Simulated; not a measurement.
Computed with DFT PBE, scalar-relativistic, plane waves, PAW. All cells share a 420 eV cutoff and Γ-centred k meshes spaced at most about 0.3 Å⁻¹ (about 0.25 or finer for metals, 2π included). No spin polarisation.

Temperature and zero-point effects are left out.

**Question.** Which of these relaxed structures of SnP₄ is the lowest in energy?
A. Space group R-3m (No. 166), trigonal, a = 3.374 Å, c = 28.705 Å. Sn has 6 P at 3.26 Å and 6 Sn at 3.37 Å; around P on its first site lie 3 P at 2.30 Å and 3 Sn at 3.26 Å; P on its second site has 3 P at 2.30 Å and 3 P at 2.73 Å.
B. Space group P-3m1 (No. 164), trigonal, a = 3.292 Å, c = 11.922 Å. Around Sn lie 6 P at 3.28 Å and 6 Sn at 3.29 Å; P on its first site has 3 P at 2.27 Å, 3 Sn at 3.28 Å and 6 P at 3.29 Å; around P on its second site lie 3 P at 2.27 Å.

**Answer.** B. The other, A, lies 11 meV/atom higher. Counting P atoms around Sn (those within 1.25 times the shortest such distance or 1.15 times the sum of covalent radii; the shortest distance is added where it is long for a bond): B has Sn 6 from 3.3 Å; A has Sn 6 from 3.3 Å. B and A both hold P–P nets. Both come from invented guesses. The lowest form computed isn't among them: it has space group P-1 (No. 2), 21.4 Å³/atom and lies 52 meV/atom below the best shown. Even the lowest of the cells shown lies +0.06 eV/atom against the elements.

The k mesh leaves some 4 meV/atom of noise in the energy of each metallic cell. Weakly bound directions are ill-defined at this level, which has no dispersion term (P-3m1, R-3m), and this can change margins and order among such cells. Cells relaxed within their symmetry can be saddle points. Some candidate types were left out of the draw beforehand, so a known form may be missing.
